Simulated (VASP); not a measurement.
# GaP (P6_3mc) in VASP: notebook

The runs below take GaP through single point, relaxation of cell and atoms, with PBEsol.

Program: VASP 6.6.1. These are calculated values, not measurements. Logs are shortened: lines on timing, memory, paths and dates and some standing lists are left out, and cuts for length are marked.

### Step 1. The structure

The structure is hexagonal, space group P6_3mc (No. 186). Conventional cell: a = 3.833 Å, b = 3.833 Å, c = 6.318 Å, α = 90.00°, β = 90.00°, γ = 120.00°. Ga (site symmetry 3m) is surrounded by 4 P at 2.35 to 2.36 Å. Around P (site symmetry 3m) lie 4 Ga at 2.35 to 2.36 Å.

The cell was built by a generator and needn't be a form met in nature.

### Step 2. Single point, PBEsol

The input, INCAR:

```
SYSTEM = GaP
ALGO     = Fast           ! electronic algorithm
EDIFF    = 1E-6           ! SCF threshold, eV
ENCUT    = 520            ! plane-wave cutoff, eV
GGA      = PS             ! functional
ISIF     = 2              ! what is computed and relaxed
ISMEAR   = 0              ! smearing method
LASPH    = .True.         ! aspherical terms in the spheres
LCHARG   = .False.        ! write CHGCAR
LREAL    = .False.        ! projectors in reciprocal space
LWAVE    = .False.        ! write WAVECAR
NBANDS   = 26             ! bands
NELM     = 100            ! most SCF steps
PREC     = Accurate       ! precision mode
SIGMA    = 0.02           ! smearing width, eV
```

The input, KPOINTS:

```
k-points
0
Gamma
  9 9 4
  0 0 0
```

The input, POSCAR:

```
GaP
1.0
    3.8333764138      0.0000000000      0.0000000000
   -1.9166882069      3.3198013566      0.0000000000
    0.0000000000      0.0000000000      6.3181193868
Ga P
2 2
Direct
    0.3333333333      0.6666666667      0.0015431868
    0.6666666667      0.3333333333      0.5015431868
    0.3333333333      0.6666666667      0.3754568132
    0.6666666667      0.3333333333      0.8754568132
```

Potentials or basis: VASP PAW PBE potentials, release 64 (Ga_d, P).

The run is started by

```console
$ cat potpaw_PBE.64/Ga_d/POTCAR potpaw_PBE.64/P/POTCAR > POTCAR
$ mpirun -np 1 vasp_std > vasp.out
```

OUTCAR:

```text
SYSTEM = GaP
   EDIFF = 1E-6
   ENCUT = 520
   GGA = PS
   ISIF = 2
   ISMEAR = 0
   LASPH = .True.
   LREAL = .False.
   NELM = 100
   PREC = Accurate

 ion  position               nearest neighbor table
   1  0.333  0.667  0.002-   4 2.35   4 2.35   4 2.35   3 2.36
   2  0.667  0.333  0.502-   3 2.35   3 2.35   3 2.35   4 2.36
   3  0.333  0.667  0.375-   2 2.35   2 2.35   2 2.35   1 2.36
   4  0.667  0.333  0.875-   1 2.35   1 2.35   1 2.35   2 2.36

  LATTYP: Found a hexagonal cell.
 ALAT       =     3.8333764138
 C/A-ratio  =     1.6481865345

  Lattice vectors:

 A1 = (   3.8333764138,   0.0000000000,   0.0000000000)
 A2 = (  -1.9166882069,   3.3198013566,   0.0000000000)
 A3 = (   0.0000000000,   0.0000000000,   6.3181193868)

Analysis of symmetry for initial positions (statically):
=====================================================================
 Subroutine PRICEL returns:
 Original cell was already a primitive cell.

 Routine SETGRP: Setting up the symmetry group for a
 hexagonal supercell.

 Subroutine GETGRP returns: Found 12 space group operations
 (whereof  6 operations were pure point group operations)
 out of a pool of 24 trial point group operations.

The static configuration has the point symmetry C_3v.
 The point group associated with its full space group is C_6v.

Analysis of symmetry for dynamics (positions and initial velocities):
=====================================================================
 Subroutine PRICEL returns:
 Original cell was already a primitive cell.

 Routine SETGRP: Setting up the symmetry group for a
 hexagonal supercell.

 Subroutine GETGRP returns: Found 12 space group operations
 (whereof  6 operations were pure point group operations)
 out of a pool of 24 trial point group operations.

The dynamic configuration has the point symmetry C_3v.
 The point group associated with its full space group is C_6v.

 Subroutine INISYM returns: Found 12 space group operations
 (whereof  6 operations are pure point group operations),
 and found     1 'primitive' translations

----------------------------------------------------------------------------------------

                                     Primitive cell

  volume of cell :      80.4047

  direct lattice vectors                    reciprocal lattice vectors
     3.833376414  0.000000000  0.000000000     0.260866633  0.150611421  0.000000000
    -1.916688207  3.319801357  0.000000000     0.000000000  0.301222842  0.000000000
     0.000000000  0.000000000  6.318119387     0.000000000  0.000000000  0.158274945

  length of vectors
     3.833376414  3.833376414  6.318119387     0.301222842  0.301222842  0.158274945

  position of ions in fractional coordinates (direct lattice)
     0.333333333  0.666666667  0.001543187
     0.666666667  0.333333333  0.501543187
     0.333333333  0.666666667  0.375456813
     0.666666667  0.333333333  0.875456813

  ion indices of the primitive-cell ions
   primitive index   ion index
                 1           1
                 2           2
                 3           3
                 4           4

----------------------------------------------------------------------------------------

 KPOINTS: k-points

Automatic generation of k-mesh.
 Grid dimensions read from file:
 generate k-points for:    9    9    4

 Generating k-lattice:

  Cartesian coordinates                     Fractional coordinates (reciprocal lattice)
     0.028985181  0.016734602  0.000000000     0.111111111  0.000000000  0.000000000
     0.000000000  0.033469205  0.000000000     0.000000000  0.111111111  0.000000000
     0.000000000  0.000000000  0.039568736     0.000000000  0.000000000  0.250000000

  Length of vectors
     0.033469205  0.033469205  0.039568736

  Shift w.r.t. Gamma in fractional coordinates (k-lattice)
     0.000000000  0.000000000  0.000000000

 Subroutine IBZKPT returns following result:
 ===========================================

 Found     36 irreducible k-points:

 Following reciprocal coordinates:
            Coordinates               Weight
  0.000000  0.000000  0.000000      1.000000
  0.111111  0.000000  0.000000      6.000000
  0.222222 -0.000000  0.000000      6.000000
  0.333333  0.000000  0.000000      6.000000
  0.444444 -0.000000  0.000000      6.000000
  0.111111  0.111111  0.000000      6.000000
[... 16 lines left out ...]
  0.333333  0.222222  0.250000     24.000000
  0.333333  0.333333  0.250000      4.000000
 [... further k-points ...]
   k-points           NKPTS =     36   k-points in BZ     NKDIM =     36   number of bands    NBANDS=     26
   number of dos      NEDOS =    301   number of ions     NIONS =      4
   total plane-waves  NPLWV =  43200
   dimension x,y,z NGX =    30 NGY =   30 NGZ =   48
   dimension x,y,z NGXF=    60 NGYF=   60 NGZF=   96
   ions per type =               2   2
   NGX,Y,Z   is equivalent  to a cutoff of  13.01, 13.01, 12.63 a.u.
   NGXF,Y,Z  is equivalent  to a cutoff of  26.02, 26.02, 25.26 a.u.
 SYSTEM =  GaP
   PREC   = accura    normal or accurate (medium, high low for compatibility)
   ISTART =      0    job   : 0-new  1-cont  2-samecut
   ICHARG =      2    charge: 1-file 2-atom 10-const
   ISPIN  =      1    spin polarized calculation?
   LNONCOLLINEAR =      F non collinear calculations
   LSORBIT =      F    spin-orbit coupling
   LASPH  =      T    aspherical Exc in radial PAW
   ENCUT  =  520.0 eV  38.22 Ry    6.18 a.u.   7.13  7.13 11.75*2*pi/ulx,y,z
   NELM   =    100;   NELMIN=  2; NELMDL= -5     # of ELM steps
   EDIFF  = 0.1E-05   stopping-criterion for ELM
   LREAL  =      F    real-space projection
   EDIFFG = 0.1E-04   stopping-criterion for IOM
   NSW    =      0    number of steps for IOM
   IBRION =     -1    ionic relax: 0-MD 1-quasi-New 2-CG
   NFREE  =      0    steps in history (QN), initial steepest desc. (CG)
   ISIF   =      2    stress and relaxation
   ISYM   =      2    0-nonsym 1-usesym 2-fastsym
   POTIM  = 0.5000    time-step for ionic-motion
   TEBEG  =    0.0;   TEEND  =   0.0 temperature during run
   PSTRESS=    0.0 pullay stress
   NELECT =      36.0000    total number of electrons
   NUPDOWN=      -1.0000    fix difference up-down
   EMIN   =  10.00;   EMAX   =-10.00  energy-range for DOS
   EFERMI =   0.00;   METHOD = LEGACY
   ISMEAR =     0;   SIGMA  =   0.02  broadening in eV -4-tet -1-fermi 0-gaus
   EFERMI_NEDOS =   21; number of points for ismear=-14 and -15
   IALGO  =     68    algorithm
   IMIX   =      4    mixing-type and parameters
     AMIX     =   0.40;   BMIX     =  1.00
     AMIX_MAG =   1.60;   BMIX_MAG =  1.00
  volume/ion in A,a.u.               =      20.10       135.65
  Fermi-wavevector in a.u.,A,eV,Ry     =   1.252416  2.366723 21.341355  1.568545
  Thomas-Fermi vector in A             =   2.386317
   LORBIT       =      0    0 simple, 1 ext, 2 COOP (PROOUT), +10 PAW based schemes
   GGA     = PS    functional components
   LHFCALC =     F    Hartree Fock is set to
   AEXX    =    0.0000 exact exchange contribution
   IVDW    =     0    specifies the selected vdW correction
   LEPSILON=     F    determine dielectric tensor
   LRPA    =     F    only Hartree local field effects (RPA)
 non-spin polarized calculation
 RMM-DIIS sequential band-by-band and
 Gauss-broadening in eV      SIGMA  =   0.02
  energy-cutoff  :      520.00
  volume of cell :       80.40
 maximum number of plane-waves:      2208
 NGX is ok and might be reduce to    30
   NGX = 15   NGY = 15   NGZ = 23

 number of electron      35.9999985 magnetization

 Free energy of the ion-electron system (eV)
  ---------------------------------------------------
  ext. energy  EPLUGINS =         0.00000000
  ---------------------------------------------------
  free energy    TOTEN  =       -19.81332568 eV

  energy without entropy =      -19.81332568  energy(sigma->0) =      -19.81332568

 E-fermi :   4.8273     XC(G=0): -10.0471

 val. band max:        4.7402602218   @ k =   0.0000   0.0000   0.0000
 cond. band min:       6.0311123119   @ k =   0.0000   0.0000   0.0000
 fundamental gap:      1.2908520902
 Fermi energy:         4.8273411955

 k-point     1 :       0.0000    0.0000    0.0000
  band No.  band energies     occupation
      1     -10.0040      2.00000
      2      -9.9185      2.00000
      3      -9.9137      2.00000
      4      -9.9137      2.00000
      5      -9.8989      2.00000
      6      -9.8989      2.00000
[... 18 lines left out ...]
     25      10.2160      0.00000
     26      12.6072      0.00000

 k-point     2 :       0.1111    0.0000    0.0000
  band No.  band energies     occupation
      1     -10.0075      2.00000
      2      -9.9266      2.00000
      3      -9.9142      2.00000
      4      -9.9097      2.00000
      5      -9.8943      2.00000
      6      -9.8938      2.00000
[... 18 lines left out ...]
     25      10.7146      0.00000
     26      11.6765      0.00000

 k-point     3 :       0.2222   -0.0000    0.0000
  band No.  band energies     occupation
      1     -10.0171      2.00000
      2      -9.9553      2.00000
      3      -9.9057      2.00000
      4      -9.9009      2.00000
      5      -9.8817      2.00000
      6      -9.8814      2.00000
[... 18 lines left out ...]
     25      11.4670      0.00000
     26      12.0360      0.00000

 k-point     4 :       0.3333    0.0000    0.0000
  band No.  band energies     occupation
      1     -10.0284      2.00000
      2      -9.9852      2.00000
      3      -9.8971      2.00000
      4      -9.8937      2.00000
      5      -9.8683      2.00000
      6      -9.8669      2.00000
[... 18 lines left out ...]
     25      12.1695      0.00000
     26      13.4417      0.00000
[... 496 lines left out ...]
      1     -10.0208      2.00000
      2      -9.9979      2.00000
      3      -9.8923      2.00000
      4      -9.8872      2.00000
      5      -9.8713      2.00000
      6      -9.8699      2.00000
[... 18 lines left out ...]
     25      11.2457      0.00000
     26      12.6955      0.00000

 k-point    23 :       0.3333    0.2222    0.2500
  band No.  band energies     occupation
      1     -10.0222      2.00000
      2     -10.0095      2.00000
      3      -9.8917      2.00000
      4      -9.8797      2.00000
      5      -9.8694      2.00000
      6      -9.8662      2.00000
[... 18 lines left out ...]
     25      12.4752      0.00000
     26      12.8569      0.00000

 k-point    24 :       0.3333    0.3333    0.2500
  band No.  band energies     occupation
      1     -10.0163      2.00000
      2     -10.0163      2.00000
      3      -9.8930      2.00000
      4      -9.8712      2.00000
      5      -9.8712      2.00000
      6      -9.8682      2.00000
[... 18 lines left out ...]
     25      12.9900      0.00000
     26      13.1864      0.00000

 [... further k-points ...]

------------------------ aborting loop because EDIFF is reached ----------------------------------------

  FORCE on cell =-STRESS in cart. coord.  units (eV):
  Direction    XX          YY          ZZ          XY          YZ          ZX
  --------------------------------------------------------------------------------------
  -------------------------------------------------------------------------------------
  Total       -0.0329179     -0.0329179     -0.0275139      0.0000000      0.0000000     -0.0000000
  in kB       -0.6559353     -0.6559353     -0.5482534      0.0000000      0.0000000     -0.0000000
  external PRESSURE =      -0.6200413 kB  Pullay stress =       0.0000000 kB

 VOLUME and BASIS-vectors are now :
 -----------------------------------------------------------------------------
  energy-cutoff  :      520.00
  volume of cell :       80.40
      direct lattice vectors                 reciprocal lattice vectors
     3.833376414  0.000000000  0.000000000     0.260866633  0.150611421  0.000000000
    -1.916688207  3.319801357  0.000000000     0.000000000  0.301222842  0.000000000
     0.000000000  0.000000000  6.318119387     0.000000000  0.000000000  0.158274945

 POSITION                                       TOTAL-FORCE (eV/Angst)
 -----------------------------------------------------------------------------------
     -0.00000      2.21320      0.00975         0.000000     -0.000000     -0.000708
      1.91669      1.10660      3.16881        -0.000000      0.000000     -0.000708
     -0.00000      2.21320      2.37218         0.000000      0.000000      0.000708
      1.91669      1.10660      5.53124        -0.000000      0.000000      0.000708
 -----------------------------------------------------------------------------------
    total drift:                               -0.000000     -0.000000     -0.000240

  FREE ENERGIE OF THE ION-ELECTRON SYSTEM (eV)
  ---------------------------------------------------
  free  energy   TOTEN  =       -19.8133256764 eV

  energy  without entropy=      -19.8133256764  energy(sigma->0) =      -19.81332568
```

It took 92 s on 1 thread of Intel Xeon Platinum 8259CL at 2.50GHz (Skylake/Cascade Lake), shared host; peak memory 0.23 GiB.

What came out:

| Item | Value |
| --- | --- |
| Free energy | -19.8133 eV |
| Pressure | -0.1 GPa |
| Band gap on the k mesh | 1.29 eV, direct |

Caveat: the PAW data sets were made with another functional, which shifts forces and pressure a little; an odd mesh through Γ misses points on the zone boundary, where band edges often lie.

### Step 3. Relaxation of cell and atoms, PBEsol

The input, INCAR:

```
PREC = Accurate
ENCUT = 600
EDIFF = 1E-6
ISMEAR = 0
SIGMA = 0.02
LREAL = False
LASPH = True
NELM = 100
ALGO = Normal
ISIF = 3
LWAVE = False
LCHARG = False
GGA = PS
IBRION = 2
NSW = 100
EDIFFG = -0.002
```

The input, KPOINTS:

```
regular mesh
0
Gamma
  9 9 4
```

The input, POSCAR:

```
GaP
1.0
    3.8300000000      0.0000000000      0.0000000000
   -1.9150000000      3.3168773000      0.0000000000
    0.0000000000      0.0000000000      6.3200000000
Ga P
2 2
Direct
    0.3333333000      0.6666667000      0.0000000000
    0.6666667000      0.3333333000      0.5000000000
    0.3333333000      0.6666667000      0.3770000000
    0.6666667000      0.3333333000      0.8770000000
```

Potentials or basis: VASP PAW PBE potentials, release 64 (Ga_d, P).

The run is started by

```console
$ cat potpaw_PBE.64/Ga_d/POTCAR potpaw_PBE.64/P/POTCAR > POTCAR
$ mpirun -np 1 vasp_std > vasp.out
```

Wall time 6.2 min (1 thread of Intel Xeon Platinum 8259CL at 2.50GHz (Skylake/Cascade Lake), shared host); peak memory 0.27 GiB.

It converged, with:

| Property | Result |
| --- | --- |
| Free energy | -19.8134 eV |
| Relaxed volume | 20.08 Å³/atom |
| Relaxed cell | a = 3.832 Å, b = 3.832 Å, c = 6.316 Å, α = 90.00°, β = 90.00°, γ = 120.00° |
| Space group after relaxing (to 0.05 Å) | P6_3mc (No. 186) |
| Energy gained by relaxing | 1.0 meV/atom |
| Ionic steps | 15 |
| Pressure after relaxing | 0.0 GPa |
| Band gap on the k mesh | 1.29 eV, direct |

The path:
| step | energy change (eV) | largest force (eV/Å) | pressure (GPa) | volume (Å³) |
| --- | --- | --- | --- | --- |
| 1 | 0.0000 | 0.1951 | -0.06 | 80.29 |
| 2 | -0.0029 | 0.0453 | 0.13 | 80.19 |
| 3 | -0.0036 | 0.0295 | 0.10 | 80.22 |
| 4 | -0.0040 | 0.0112 | -0.05 | 80.35 |
| 5 | -0.0040 | 0.0045 | -0.09 | 80.39 |
| 6 | -0.0040 | 0.0016 | -0.13 | 80.41 |
| 7 | -0.0041 | 0.0000 | -0.03 | 80.26 |
| 8 | -0.0041 | 0.0026 | -0.15 | 80.33 |
| 9 | -0.0041 | 0.0002 | 0.17 | 80.27 |
| 10 | -0.0041 | 0.0020 | -0.05 | 80.30 |
| 11 | -0.0041 | 0.0005 | 0.03 | 80.29 |
| 12 | -0.0041 | 0.0025 | 0.03 | 80.30 |
| 13 | -0.0041 | 0.0028 | 0.02 | 80.30 |
| 14 | -0.0041 | 0.0054 | -0.01 | 80.32 |
| 15 | -0.0041 | 0.0012 | 0.00 | 80.31 |

Final structure:
```yaml
crystal:
  lattice:
    - [3.83185, 0.00000, 0.00000]
    - [-1.91592, 3.31848, 0.00000]
    - [0.00000, 0.00000, 6.31594]
  atoms:
    - { symbol: Ga, position: [0.33333, 0.66667, 0.00156] }
    - { symbol: Ga, position: [0.66667, 0.33333, 0.50156] }
    - { symbol: P, position: [0.33333, 0.66667, 0.37544] }
    - { symbol: P, position: [0.66667, 0.33333, 0.87544] }
```

Levels at points of the mesh, in eV from the valence-band top:
```
           k point  band 14  band 15  band 16  band 17  band 18  band 19  band 20  band 21  band 22
(0.00, 0.00, 0.00)    -1.27    -1.27    -0.19     0.00     0.00     1.29     1.83     3.58     3.58
(0.00, 0.00, 0.50)    -4.08    -0.72    -0.72    -0.72    -0.72     2.08     2.08     4.35     4.35
```

Caveat: the PAW data sets were made with another functional, which shifts forces and pressure a little; an odd mesh through Γ misses points on the zone boundary, where band edges often lie.

### Step 4. Single point, PBEsol

The input, INCAR:

```
ALGO = Fast
EDIFF = 1E-6
ENCUT = 520
GGA = PS
ISIF = 2
ISMEAR = 0
LASPH = T
LCHARG = T
LELF = T
LREAL = F
LVHAR = T
LWAVE = F
NBANDS = 26
NELM = 100
PREC = Accurate
SIGMA = 0.1
```

The input, KPOINTS:

```
k-points
0
Gamma
  6 6 4
```

POSCAR is that of step 3.

The run is started by

```console
$ cat potpaw_PBE.64/Ga_d/POTCAR potpaw_PBE.64/P/POTCAR > POTCAR
$ mpirun -np 1 vasp_std > vasp.out
```

Wall time 43 s (1 thread of Intel Xeon Platinum 8259CL at 2.50GHz (Skylake/Cascade Lake), shared host); peak memory 0.2 GiB.

The run converged. Its results:

* Free energy: -19.7918 eV
* Pressure: 0.1 GPa
* Largest force: 0.196 eV/Å
* Band gap on the k mesh: 1.29 eV, direct

Forces on the atoms (eV/Å):
```
Ga   0.000  0.000  0.196
Ga   0.000  0.000  0.196
P    0.000  0.000 -0.196
P    0.000  0.000 -0.196
```

Stress tensor (GPa, compression positive):
```
 0.55  0.00  0.00
 0.00  0.55  0.00
 0.00  0.00 -0.77
```

Levels at points of the mesh, in eV from the valence-band top:
```
           k point  band 14  band 15  band 16  band 17  band 18  band 19  band 20  band 21  band 22  band 23
(0.00, 0.00, 0.00)    -1.25    -1.25    -0.09     0.00     0.00     1.29     1.86     3.62     3.62     3.95
(0.50, 0.00, 0.00)    -5.76    -4.23    -2.79    -2.47    -1.25     1.41     2.83     3.76     4.67     5.80
(0.00, 0.00, 0.50)    -4.00    -0.70    -0.70    -0.70    -0.70     2.08     2.08     4.38     4.38     4.38
(0.50, 0.00, 0.50)    -6.81    -2.16    -2.16    -2.15    -2.15     1.63     1.63     2.91     2.91     6.99
```

Caveat: the PAW data sets were made with another functional, which shifts forces and pressure a little.

### Step 5. Summary

| task | cell | k mesh | cutoff (eV) | smearing | gap on the mesh (eV) | pressure (GPa) |
| --- | --- | --- | --- | --- | --- | --- |
| single point | P6_3mc, 20.1 Å³/atom | 9 × 9 × 4 | 520 | gaussian 0.02 eV | 1.29 | -0.1 |
| relaxation of cell and atoms | relaxed | 9 × 9 × 4 | 600 | gaussian 0.02 eV | 1.29 | 0.0 |
| single point | P6_3mc, 20.07 Å³/atom | 6 × 6 × 4 | 520 | gaussian 0.1 eV | 1.29 | 0.1 |

Alike in all rows: level PBEsol; potentials or basis VASP PAW PBE potentials, release 64 (Ga_d, P); no spin polarisation.

Caveats: the PAW data sets were made with another functional, which shifts forces and pressure a little; an odd mesh through Γ misses points on the zone boundary, where band edges often lie (some runs).

Absolute energies hang on the potentials; compare differences alone.
